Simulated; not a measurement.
# CrB (Fm-3m): notebook

The runs below take CrB through band structure, with r2SCAN+U.

All numbers are computed with an electronic-structure code; they aren't measurements. Logs are shortened: lines on timing, memory, paths and dates and some standing lists are left out, and cuts for length are marked.

**1. The crystal as given**

Symmetry: Fm-3m, No. 225, cubic system. Conventional cell: a = 4.159 Å, b = 4.159 Å, c = 4.159 Å, α = 90.00°, β = 90.00°, γ = 90.00°. Cr (site symmetry m-3m) is surrounded by 6 B at 2.08 Å. Around B (site symmetry m-3m) lie 6 Cr at 2.08 Å.

The cell was built by a generator and needn't be a form met in nature.

**2. Band structure, r2SCAN+U, collinear spin, ferromagnetic start**

Contents of input.yaml:

```yaml
crystal:
  lattice:
    - [0.0, 2.07968, 2.07968]
    - [2.07968, 0.0, 2.07968]
    - [2.07968, 2.07968, 0.0]
  atoms:
    - { symbol: Cr, position: [0.5, 0.5, 0.5], spin: 3.0 }
    - { symbol: B, position: [0.0, 0.0, 0.0] }
hamiltonian:
  xc: r2scan
  pseudopotentials: { kind: paw }
  hubbard: { sites: [{ species: Cr, l: d, u_eff: 4.0 }] }
magnetization:
  spin_polarized: true
kpoints:
  mp_grid: { grid: [11, 11, 11] }
  band_path:
    path:
      - [[0.0, 0.0, 0.0], [0.5, 0.0, 0.5], [0.5, 0.25, 0.75], [0.375, 0.375, 0.75], [0.0, 0.0, 0.0], [0.5, 0.5, 0.5], [0.625, 0.25, 0.625], [0.5, 0.25, 0.75], [0.5, 0.5, 0.5], [0.375, 0.375, 0.75]]
      - [[0.625, 0.25, 0.625], [0.5, 0.0, 0.5]]
    npoints: 14
scf:
  occupations: { method: fermi_dirac, width: 0.05 }
  n_extra_bands: 6
output:
  forces: true
  stress: true
  eigenvalues: true
  fatbands: true
```

Potentials or basis: built-in PAW.

Started as:

```sh
dft run input.yaml --threads 2 --pin off --max-ram 5632MiB --backend cpu --events-out ev --progress --plain --runs-dir out
```

Output:

```text
Warning: RAYON_NUM_THREADS=2 ignored (pool sized by the plan → 2); use --threads N
Cr: projections on atomic orbitals take those of the free atom [Ne] 3s2 3p6 3d5 4s1, of charge +0.00 (hamiltonian.pseudopotentials.projection_atoms); the dataset's partial waves leave at most 7.0e-7 of an orbital's norm unspanned inside its sphere
B: projections on atomic orbitals take those of the free atom [He] 2s2 2p1, of charge +0.00 (hamiltonian.pseudopotentials.projection_atoms); the dataset's partial waves leave at most 3.0e-9 of an orbital's norm unspanned inside its sphere
scf.n_extra_bands = 6 over 9 filled bands (N_el = 17.0): the run solves 15 bands
Engine: dft, aarch64-unknown-linux-gnu
Pseudopotentials: kind: paw
Pseudopotential: Cr, paw, valence charge 14, recommended cutoff 500 eV (meta_gga), Cr.paw
Pseudopotential: B, paw, valence charge 3, recommended cutoff 500 eV (meta_gga), B.paw
Functional definition: r2SCAN
  parameter k0 = 0.174
  parameter k1 = 0.065
  parameter a1 = 4.9479
  exchange = r2scan_x(k0 = k0, k1 = k1, a1 = a1)
  correlation = r2scan_c
Crystal: 2 atoms, lattice volume = 17.990 Å³
Basis set: ecut = 500 eV, 459 PW (Γ), exchange–correlation on 96×96×96 points (64 copies of the dense FFT grid, shifted against one another)
Bands: 15, of which v1, the nominal top of the filled ones, is band 9 counted from 1 (8 counted from 0)
Symmetry: 48 space group operations
Space group: Fm-3m (ITA 225), of the structure as read, at distance tolerance 2.6e-5 Å
Magnetic group: BNS 225.116 (UNI 1618), of the structure as read, at distance tolerance 2.6e-5 Å
k-points: 56 of 1331
Non-local potential: Cr, projectors of the file, l = 0: 3, l = 1: 2, l = 2: 3, l = 3: 1
Non-local potential: B, projectors of the file, l = 0: 2, l = 1: 2, l = 2: 1
PAW form: soft (Blöchl's): semilocal exchange-correlation on the pseudo side does not see the compensation charge
PAW frozen core: Cr, regenerated for the run's functional (the file was generated under x = pbe(κ = 0.804, μ = 0.2195149727645171), c = pbe(β = 0.06672455060314922))
PAW frozen core: B, regenerated for the run's functional (the file was generated under x = pbe(κ = 0.804, μ = 0.2195149727645171), c = pbe(β = 0.06672455060314922))
PAW one-centre angular grid: Cr, 590 points (default); XC on 160 Gauss nodes
PAW one-centre angular grid: B, 302 points (default); XC on 160 Gauss nodes
Initial density: superposition of atomic densities (chi_scale 0.1, normalization cell)
Starting moments: Σ|m| = 3 μB on 1 of 2 sites
Initial wavefunctions: pseudopotential atomic-orbital guess
Functional: x = r2scan, c = r2scan; τ floored in thin density (d = 2e-4 eV/Å³)
SCF iter   1: F=—  HF=-3537.461558 eV  |F-HF|=—  |Δ(HF+E_count)|=         —  Δρ=2.75e-1 (↑2.75e-1 ↓1.08e-1)  dr2=2.09e1  dr2_τ=2.77e-1  dr2_m=2.77e0  M=1.177 μB ∫|m|=1.876 μB  β_m=0.30  ethr=3.10e-3  ⟨swp⟩=4.1  Hψ=7408  notcnv=0
preconditioner: auto → none  [metal: Δε(μ)=0.029 eV  Ē_g=12.842 eV  σ=0.050 eV  W_gap=0.15  n_scr=8 (ndim 8)  ℏωp=26.3 eV  f_vac=0.000  D(μ)=1.19/eV (n_scr^D=14)  sad-step TF]
SCF iter   2: F=—  HF=-3534.659312 eV  |F-HF|=—  |Δ(HF+E_count)|=    2.80e0  Δρ=5.83e-2 (↑5.83e-2 ↓5.18e-2)  dr2=1.40e0  dr2_τ=2.94e-2  dr2_m=2.37e-1  M=1.813 μB ∫|m|=2.472 μB  β_m=0.30  ethr=3.10e-3  ⟨swp⟩=3.0  Hψ=4364  notcnv=0  defer=154  κ⁻¹=1.0e0(r=1)
SCF iter   3: F=—  HF=-3534.656305 eV  |F-HF|=—  |Δ(HF+E_count)|=   3.01e-3  Δρ=3.29e-2 (↑1.27e-2 ↓3.29e-2)  dr2=9.12e-2  dr2_τ=8.10e-3  dr2_m=5.52e-2  M=1.947 μB ∫|m|=2.637 μB  β_m=1.00  ethr=3.10e-3  ⟨swp⟩=2.5  Hψ=2856  notcnv=0  defer=154  κ⁻¹=1.5e-3(r=2)
SCF iter   4: F=—  HF=-3534.862569 eV  |F-HF|=—  |Δ(HF+E_count)|=   2.06e-1  Δρ=7.58e-3 (↑7.58e-3 ↓4.43e-3)  dr2=5.85e-3  dr2_τ=7.47e-4  dr2_m=4.91e-3  M=1.917 μB ∫|m|=2.764 μB  β_m=1.00  ethr=5.36e-4  ⟨swp⟩=2.5  Hψ=3324  notcnv=0  defer=156  κ⁻¹=3.4e-5(r=3)
SCF iter   5: F=—  HF=-3534.905522 eV  |F-HF|=—  |Δ(HF+E_count)|=   4.30e-2  Δρ=7.22e-3 (↑7.22e-3 ↓2.77e-3)  dr2=1.46e-2  dr2_τ=1.11e-4  dr2_m=1.55e-3  M=1.928 μB ∫|m|=2.825 μB  β_m=1.00  ethr=3.44e-5  ⟨swp⟩=2.2  Hψ=3362  notcnv=0  defer=159  κ⁻¹=1.5e-5(r=4)
SCF iter   6: F=—  HF=-3534.931454 eV  |F-HF|=—  |Δ(HF+E_count)|=   2.59e-2  Δρ=2.78e-3 (↑2.78e-3 ↓2.60e-3)  dr2=4.26e-3  dr2_τ=3.31e-5  dr2_m=1.23e-4  M=1.917 μB ∫|m|=2.836 μB  β_m=1.00  ethr=3.44e-5  ⟨swp⟩=2.3  Hψ=2865  notcnv=0  defer=159  κ⁻¹=6.9e-7(r=5)
SCF iter   7: F=—  HF=-3534.951402 eV  |F-HF|=—  |Δ(HF+E_count)|=   1.99e-2  Δρ=5.54e-3 (↑5.54e-3 ↓2.07e-3)  dr2=7.63e-3  dr2_τ=1.08e-4  dr2_m=1.15e-3  M=1.882 μB ∫|m|=2.823 μB  β_m=0.30  ethr=2.51e-5  ⟨swp⟩=2.1  Hψ=2633  notcnv=0  defer=159  κ⁻¹=2.7e-8(r=6)
SCF iter   8: F=—  HF=-3534.958732 eV  |F-HF|=—  |Δ(HF+E_count)|=   7.33e-3  Δρ=1.19e-3 (↑1.16e-3 ↓1.19e-3)  dr2=6.94e-4  dr2_τ=2.50e-5  dr2_m=7.81e-5  M=1.906 μB ∫|m|=2.838 μB  β_m=1.00  ethr=2.51e-5  ⟨swp⟩=2.6  Hψ=2669  notcnv=0  defer=159  κ⁻¹=2.3e-9(r=7)
SCF iter   9: F=—  HF=-3534.964141 eV  |F-HF|=—  |Δ(HF+E_count)|=   5.41e-3  Δρ=8.09e-4 (↑5.09e-4 ↓8.09e-4)  dr2=3.34e-5  dr2_τ=3.12e-6  dr2_m=6.83e-5  M=1.899 μB ∫|m|=2.834 μB  β_m=0.30  ethr=4.08e-6  ⟨swp⟩=2.7  Hψ=2612  notcnv=0  defer=159  κ⁻¹=2.2e-9(r=8)
SCF iter  10: F=—  HF=-3534.967312 eV  |F-HF|=—  |Δ(HF+E_count)|=   3.17e-3  Δρ=8.71e-4 (↑8.63e-4 ↓8.71e-4)  dr2=5.92e-7  dr2_τ=3.43e-6  dr2_m=1.24e-4  M=1.896 μB ∫|m|=2.830 μB  β_m=0.30  ethr=1.96e-7  ⟨swp⟩=2.0  Hψ=2543  notcnv=0  defer=159  κ⁻¹=1.4e-9(r=8)
SCF iter  11: F=—  HF=-3534.969202 eV  |F-HF|=—  |Δ(HF+E_count)|=   1.89e-3  Δρ=1.02e-3 (↑6.81e-4 ↓1.02e-3)  dr2=3.12e-5  dr2_τ=3.53e-6  dr2_m=1.18e-4  M=1.895 μB ∫|m|=2.828 μB  β_m=0.30  ethr=5.88e-10  ⟨swp⟩=9.8  Hψ=9203  notcnv=0  κ⁻¹=9.5e-8(r=8)
SCF iter  12: F=—  HF=-3534.970362 eV  |F-HF|=—  |Δ(HF+E_count)|=   1.16e-3  Δρ=9.88e-4 (↑9.15e-4 ↓9.88e-4)  dr2=1.35e-6  dr2_τ=4.21e-6  dr2_m=1.49e-4  M=1.892 μB ∫|m|=2.824 μB  β_m=0.30  ethr=3.48e-9  ⟨swp⟩=2.8  Hψ=2802  notcnv=0  κ⁻¹=1.8e-8(r=8)
SCF iter  13: F=—  HF=-3534.971112 eV  |F-HF|=—  |Δ(HF+E_count)|=   7.50e-4  Δρ=1.12e-3 (↑4.68e-4 ↓1.12e-3)  dr2=1.16e-4  dr2_τ=3.48e-6  dr2_m=9.60e-5  M=1.893 μB ∫|m|=2.823 μB  β_m=0.30  ethr=3.48e-9  ⟨swp⟩=2.5  Hψ=2664  notcnv=0  κ⁻¹=9.1e-9(r=8)
SCF iter  14: F=—  HF=-3534.971578 eV  |F-HF|=—  |Δ(HF+E_count)|=   4.66e-4  Δρ=1.01e-3 (↑7.29e-4 ↓1.01e-3)  dr2=1.84e-5  dr2_τ=3.74e-6  dr2_m=1.23e-4  M=1.890 μB ∫|m|=2.820 μB  β_m=0.30  ethr=3.48e-9  ⟨swp⟩=2.5  Hψ=2667  notcnv=0  κ⁻¹=5.8e-9(r=8)
SCF iter  15: F=—  HF=-3534.971893 eV  |F-HF|=—  |Δ(HF+E_count)|=   3.15e-4  Δρ=9.26e-4 (↑8.57e-4 ↓9.26e-4)  dr2=8.10e-7  dr2_τ=3.58e-6  dr2_m=1.31e-4  M=1.887 μB ∫|m|=2.816 μB  β_m=0.30  ethr=3.48e-9  ⟨swp⟩=2.1  Hψ=2526  notcnv=0  κ⁻¹=4.8e-9(r=8)
[... 51 lines left out ...]
SCF iter   4: F=-3535.014875 eV  HF=-3535.014875 eV  |F-HF|=3.73e-10  |Δ(HF+E_count)|=   4.15e-9  Δρ=1.29e-6 (↑1.29e-6 ↓6.41e-7)  dr2=5.49e-10  dr2_τ=5.37e-12  dr2_m=4.02e-11  M=1.318 μB ∫|m|=2.172 μB  ethr=5.34e-10  ⟨swp⟩=1.0  Hψ=24888  notcnv=0
an SCF along what the orbitals of the run's state read of its open shells (or to have them read: on a GPU, or by another smearing), with 44 of the crystal's symmetry operations given up (366 k-points in place of 56), reached no lower state that the run goes on to. This is no proof of a minimum
iter 1 solved again at ethr=1.33e-10 eV; its pass at ethr=5.88e-6 eV (dr2=2.27e-8 eV) is discarded
SCF iter   1: F=-3535.014875 eV  HF=-3535.014875 eV  |F-HF|=6.92e-10  |Δ(HF+E_count)|=         —  Δρ=1.70e-6 (↑1.59e-6 ↓1.70e-6)  dr2=1.53e-9  dr2_τ=1.98e-11  dr2_m=4.50e-11  M=1.318 μB ∫|m|=2.173 μB  ethr=1.33e-10  ⟨swp⟩=1.0  Hψ=40895  notcnv=0
SCF iter   2: F=-3534.927612 eV  HF=-3534.948490 eV  |F-HF|=2.09e-2  |Δ(HF+E_count)|=   6.64e-2  Δρ=1.86e-2 (↑8.09e-3 ↓1.86e-2)  dr2=6.03e-2  dr2_τ=1.20e-3  dr2_m=2.04e-2  M=1.733 μB ∫|m|=2.689 μB  ethr=5.88e-6  ⟨swp⟩=1.0  Hψ=24041  notcnv=0
SCF iter   3: F=-3535.009051 eV  HF=-3535.012107 eV  |F-HF|=3.06e-3  |Δ(HF+E_count)|=   6.36e-2  Δρ=5.66e-3 (↑2.36e-3 ↓5.66e-3)  dr2=6.89e-3  dr2_τ=1.18e-4  dr2_m=1.59e-3  M=1.372 μB ∫|m|=2.260 μB  ethr=9.24e-6  ⟨swp⟩=1.0  Hψ=13777  notcnv=0
SCF iter   4: F=-3535.014858 eV  HF=-3535.014850 eV  |F-HF|=8.45e-6  |Δ(HF+E_count)|=   2.74e-3  Δρ=2.67e-4 (↑2.67e-4 ↓2.18e-4)  dr2=2.80e-6  dr2_τ=3.55e-7  dr2_m=8.63e-6  M=1.318 μB ∫|m|=2.179 μB  ethr=5.88e-6  ⟨swp⟩=1.0  Hψ=12261  notcnv=0
an SCF towards Hund's moment on open shells that bore less, with 36 of the crystal's symmetry operations given up (146 k-points in place of 56), reached no lower state that the run goes on to. This is no proof of a minimum
iter 1 solved again at ethr=1.33e-10 eV; its pass at ethr=5.88e-6 eV (dr2=2.27e-8 eV) is discarded
SCF iter   1: F=-3535.014875 eV  HF=-3535.014875 eV  |F-HF|=6.92e-10  |Δ(HF+E_count)|=         —  Δρ=1.70e-6 (↑1.59e-6 ↓1.70e-6)  dr2=1.53e-9  dr2_τ=1.98e-11  dr2_m=4.50e-11  M=1.318 μB ∫|m|=2.173 μB  ethr=1.33e-10  ⟨swp⟩=1.0  Hψ=40895  notcnv=0
SCF iter   2: F=-3522.496295 eV  HF=-3537.827232 eV  |F-HF|=1.53e1  |Δ(HF+E_count)|=    2.81e0  Δρ=2.84e-1 (↑2.84e-1 ↓8.18e-2)  dr2=1.83e1  dr2_τ=2.37e-1  dr2_m=2.93e0  M=1.246 μB ∫|m|=2.475 μB  ethr=5.88e-6  ⟨swp⟩=1.0  Hψ=28841  notcnv=0
SCF iter   3: F=-3534.831660 eV  HF=-3534.972093 eV  |F-HF|=1.40e-1  |Δ(HF+E_count)|=    2.86e0  Δρ=3.36e-2 (↑3.36e-2 ↓1.15e-2)  dr2=2.16e-1  dr2_τ=3.59e-3  dr2_m=5.99e-2  M=2.024 μB ∫|m|=2.986 μB  ethr=6.34e-5  ⟨swp⟩=1.0  Hψ=16502  notcnv=0
SCF iter   4: F=-3534.972136 eV  HF=-3534.972880 eV  |F-HF|=7.43e-4  |Δ(HF+E_count)|=   7.87e-4  Δρ=2.06e-3 (↑2.06e-3 ↓6.39e-4)  dr2=8.88e-4  dr2_τ=1.34e-5  dr2_m=1.63e-4  M=1.860 μB ∫|m|=2.781 μB  ethr=1.03e-5  ⟨swp⟩=1.0  Hψ=15905  notcnv=0
an SCF towards Hund's moment on open shells that bore less, with 36 of the crystal's symmetry operations given up (146 k-points in place of 56), reached no lower state that the run goes on to. This is no proof of a minimum
NSCF: frozen V_eff on 142 k-points
SCF converged after 2 iterations
Stability not told: the lowest value that the SCF's own minimisation read on its close, 1.4e-1 (residual 2.1e-3), is positive but too near zero to vouch for directions that it does not look along: no lower mode is shown, and none is ruled out
Magnetization: 1.3182 μB (9.1591 up, 7.8409 down)
Absolute magnetization: 2.1699 μB (∫|ρ↑−ρ↓|, with the PAW one-centre terms)
Spin contamination: 0.2196 ħ² per cell (⟨S²⟩ above its minimum at these occupations)
Per-site moments (μB) at R_I (Å): [(1.566332495970286, 0.8578680000000002), (-0.32621517867853367, 0.8578680000000002)]
Free energy (F): -3535.014875 eV
Harris-Foulkes:  -3535.014875 eV  (|F-HF|=6.89e-10)
Internal energy: -3535.009612 eV  (E = F + TS)
E sigma→0 (E₀):  -3535.012243 eV
Entropy (-TS):   -0.005262 eV (-2.631 meV/atom)
Fermi energy:    16.223629 eV
--- Per-component energies (eV) ---
  E_band       = -173.551540
  E_kinetic    = 395.453520
  E_local      = -1396.233807  (includes V_loc(G=0)·N_el)
  E_nonlocal   = 94.079688
  E_hartree    = 609.006094
  E_xc         = -169.928707
  E_vxc        = -242.901694  (∫ρ·V_xc dr)
  E_hubbard    = 3.424776  (on-site DFT+U / exact-exchange correction)
  E_vhub       = -3.326325  (the Hubbard potential's part of the band-sum identity)
  E_paw        = -1285.115177  (= ΣΔE_a)
  E_vpaw       = -253.329276  (= ΣTr[D̂ρ^β])
  E_aug_tail   = 0.000226  (compensation charges beyond the density's cutoff)
  E_vtau       = 14.694762  (kinetic-family band-sum trace: ∫τ·v_τ [+ j·A + Jᵃ·Aᵃ] dr)
  E_ewald      = -1785.405456
  E_core_change = -0.290769  (= ΣΔE_core)
  E_smearing   = -0.005262  (= −TS)
  E_closure    = 0.000000  (closes the sum)
  Σ components = -3535.014875   (vs F -3535.014875, Δ=0.00e0)
--- Forces (eV/Å), atoms counted from 1 ---
  atom   1  Cr     0.00000000    -0.00000000     0.00000000
  atom   2  B     -0.00000000     0.00000000    -0.00000000
  max |Σ_I F_I| component: 3.26e-29 eV/Å
--- Stress (GPa, compression-positive) ---
       22.504890      -2.469318      -2.469318
       -2.469318      22.504890      -2.469318
       -2.469318      -2.469318      22.504890
  P = ⅓ Tr σ = 22.5049 GPa (225.049 kbar)
--- Band table (eV; the first three rows and the last of 292) ---
  k-point 0 ↑: bands = ["-58.7836", "-28.8606", "-28.8606", "-28.8307", "4.2430", "12.9711", "12.9711", "14.5434", "14.5434", "16.2932", "21.6568", "21.6834", "21.6834", "31.8267", "35.8197"]
  k-point 1 ↑: bands = ["-58.7809", "-28.8804", "-28.8631", "-28.8344", "4.4663", "12.8296", "12.9715", "14.3103", "14.4093", "16.3132", "21.3767", "22.0494", "22.0623", "31.4361", "35.7781"]
  k-point 2 ↑: bands = ["-58.7744", "-28.9355", "-28.8698", "-28.8419", "5.1094", "12.4192", "12.8077", "13.7373", "14.3155", "16.4678", "20.5958", "22.9515", "23.0306", "30.4769", "35.4179"]
  k-point 145 ↓: bands = ["-56.3375", "-27.4458", "-26.1198", "-26.1061", "9.0408", "10.2729", "13.5914", "13.6734", "20.4721", "20.5721", "20.7009", "25.5010", "25.9544", "28.0397", "31.7606"]
Occupation matrices written to <dir>
```

Run time: 2.3 min. Hardware: 2 threads of Arm Neoverse V1, shared host; peak memory 0.93 GiB.

The run converged, but a check on its numbers failed (symmetry, net force, bounds or a known fault of this set-up), so they aren't taken as properties of the crystal.

Caveat: the magnetic or orbital state may not be the lowest; the result breaks the symmetry of the cell; a cell with one magnetic atom can't hold antiferromagnetic order, which such compounds often take; the PAW data sets come from PBE, with cores solved anew for the run's functional, which leaves a small shift of forces and pressure; the U is typed as a test and isn't derived for this compound.

(Part 1 of 2 ends here.)
